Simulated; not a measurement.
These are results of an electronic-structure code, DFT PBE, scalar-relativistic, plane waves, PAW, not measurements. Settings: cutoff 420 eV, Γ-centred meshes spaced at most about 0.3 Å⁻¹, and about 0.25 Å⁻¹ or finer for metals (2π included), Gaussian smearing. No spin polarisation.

All energies are static (0 K, no zero-point motion).

Problem. Which of these relaxed structures of Hf4Ge2W is the lowest in energy?
A.

Space group P4/mmm (No. 123). a = 6.278 Å, b = 6.278 Å, c = 3.517 Å, α = 90.00°, β = 90.00°, γ = 90.00°
| atom | site | symmetry | x | y | z |
| --- | --- | --- | --- | --- | --- |
| Hf | 4j | m.2m | 0.2576 | 0.2576 | 0.0000 |
| Ge | 2e | mmm. | 0.5000 | 0.0000 | 0.5000 |
| W | 1b | 4/mmm | 0.0000 | 0.0000 | 0.5000 |

B.

Space group P4/nmm:1 (No. 129). a = 3.449 Å, b = 3.449 Å, c = 22.389 Å, α = 90.00°, β = 90.00°, γ = 90.00°
```
atom  site  symmetry       x       y       z
  Hf    2c       4mm  0.5000  0.0000  0.8956
  Hf    2c       4mm  0.5000  0.0000  0.7604
  Hf    2c       4mm  0.0000  0.5000  0.6776
  Hf    2c       4mm  0.0000  0.5000  0.5409
  Ge    2c       4mm  0.0000  0.5000  0.8296
  Ge    2c       4mm  0.5000  0.0000  0.6090
   W    2c       4mm  0.0000  0.5000  0.9672
```

C.

Space group I4/mcm (No. 140). a = 10.304 Å, b = 10.304 Å, c = 5.198 Å, α = 90.00°, β = 90.00°, γ = 90.00°
```csv
atom,site,symmetry,x,y,z
Hf,16k,m..,0.2862,0.5762,0.5000
Ge,8h,m.2m,0.8412,0.3412,0.0000
W,4b,-42m,0.0000,0.5000,0.2500
```

D.

Space group P4/mmm (No. 123). a = 4.419 Å, b = 4.419 Å, c = 7.196 Å, α = 90.00°, β = 90.00°, γ = 90.00°
```
atom  site  symmetry       x       y       z
  Hf    4i      2mm. 0.0000  0.5000  0.2438
  Ge    1c     4/mmm  0.5000  0.5000  0.0000
  Ge    1d     4/mmm  0.5000  0.5000  0.5000
   W    1b     4/mmm  0.0000  0.0000  0.5000
```

E.

Space group I4/mmm (No. 139). a = 3.470 Å, b = 3.470 Å, c = 22.078 Å, α = 90.00°, β = 90.00°, γ = 90.00°
```json
{"atom": "Hf", "site": "4e", "symmetry": "4mm", "x": "0.0000", "y": "0.0000", "z": "0.4299"}
{"atom": "Hf", "site": "4e", "symmetry": "4mm", "x": "0.5000", "y": "0.5000", "z": "0.2084"}
{"atom": "Ge", "site": "4e", "symmetry": "4mm", "x": "0.0000", "y": "0.0000", "z": "0.1386"}
{"atom": "W", "site": "2a", "symmetry": "4/mmm", "x": "0.0000", "y": "0.0000", "z": "0.0000"}
```

Solution. E. The next of these, B, lies 11 meV/atom higher. Counting Hf or W atoms around Ge (for each partner element, those within 1.25 times its shortest distance or 1.15 times the sum of covalent radii, where it is the nearest in units of that sum or under 1.3; a plus sign parts groups by distance over the sum of covalent radii; a slash parts the counts of unlike sites): E has Ge 10; B has Ge 10/8+2; D has Ge 8/8+4; C has Ge 10; A has Ge 8+2. All come from invented guesses.

For metals, differences of a few meV/atom aren't resolved. These runs have no spin–orbit coupling, which can matter for Hf and W. Cells relaxed within their symmetry can be saddle points. Some structure types and database cells were kept out of the candidates from the start, so a known form may be missing.
